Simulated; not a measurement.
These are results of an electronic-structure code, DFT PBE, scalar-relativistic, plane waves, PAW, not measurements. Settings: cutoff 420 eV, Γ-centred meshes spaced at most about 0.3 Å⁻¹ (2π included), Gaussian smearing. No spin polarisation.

Each guess is relaxed in cell and atoms at zero pressure, on a coarse mesh first where it starts far from rest and then on a converged one. The steps can't lower the symmetry of the start, but it can rise. Energies are static (0 K, no zero-point motion).

Two unrelaxed guesses for HfSn₃Se₈:

A.

```
CELL_PARAMETERS angstrom
3.83523 0.00000 0.00000
-1.91762 3.32141 0.00000
0.00000 0.00000 25.89850
ATOMIC_POSITIONS crystal
Hf 0.00000 0.00000 0.00000
Sn 0.00000 0.00000 0.75000
Sn 0.00000 0.00000 0.25000
Sn 0.00000 0.00000 0.50000
Se 0.66667 0.33333 0.93927
Se 0.66667 0.33333 0.18927
Se 0.66667 0.33333 0.43927
Se 0.66667 0.33333 0.68927
Se 0.33333 0.66667 0.81073
Se 0.33333 0.66667 0.06073
Se 0.33333 0.66667 0.31073
Se 0.33333 0.66667 0.56073
```

B.

```
CELL_PARAMETERS angstrom
3.82493 0.00000 0.00000
-1.91246 3.31248 0.00000
0.00000 0.00000 26.03825
ATOMIC_POSITIONS crystal
Hf 0.00000 0.00000 0.50000
Sn 0.00000 0.00000 0.00000
Sn 0.00000 0.00000 0.25000
Sn 0.00000 0.00000 0.75000
Se 0.66667 0.33333 0.18961
Se 0.66667 0.33333 0.43961
Se 0.66667 0.33333 0.68961
Se 0.66667 0.33333 0.93961
Se 0.33333 0.66667 0.06039
Se 0.33333 0.66667 0.31039
Se 0.33333 0.66667 0.56039
Se 0.33333 0.66667 0.81039
```

**Question.** Which guess leads to the lower structure, and by how much?

**Answer.** Both fall into one structure. A: P-3m1 at 27.5 Å³/atom → P-3m1 at 29.9 Å³/atom; B: P-3m1 at 27.5 Å³/atom → P-3m1 at 29.9 Å³/atom. Conventional cell: a = 3.847 Å, c = 28.023 Å. Around Hf lie 6 Se at 2.70 Å; Sn on a site of symmetry -3m has 6 Se at 2.74 Å; around Sn on a site of symmetry 3m lie 6 Se at 2.74 Å; Se on its first site has 3 Sn at 2.74 Å; 3 more sites not described.

```
Hf Sn Se
1.0
     3.84656    0.00000    0.00000
    -1.92328    3.33122    0.00000
     0.00000    0.00000   28.02344
Hf Sn Se
1 3 8
Direct
  0.00000 0.00000 0.50000
  0.00000 0.00000 0.00000
  0.00000 0.00000 0.25003
  0.00000 0.00000 0.74997
  0.66667 0.33333 0.19281
  0.66667 0.33333 0.44490
  0.66667 0.33333 0.69275
  0.66667 0.33333 0.94278
  0.33333 0.66667 0.05722
  0.33333 0.66667 0.30725
  0.33333 0.66667 0.55510
  0.33333 0.66667 0.80719
```

Ends held by symmetry can be saddle points. Weakly bound directions are ill-defined at this level, which has no dispersion term. Spin–orbit coupling, which can matter for Hf, is left out.
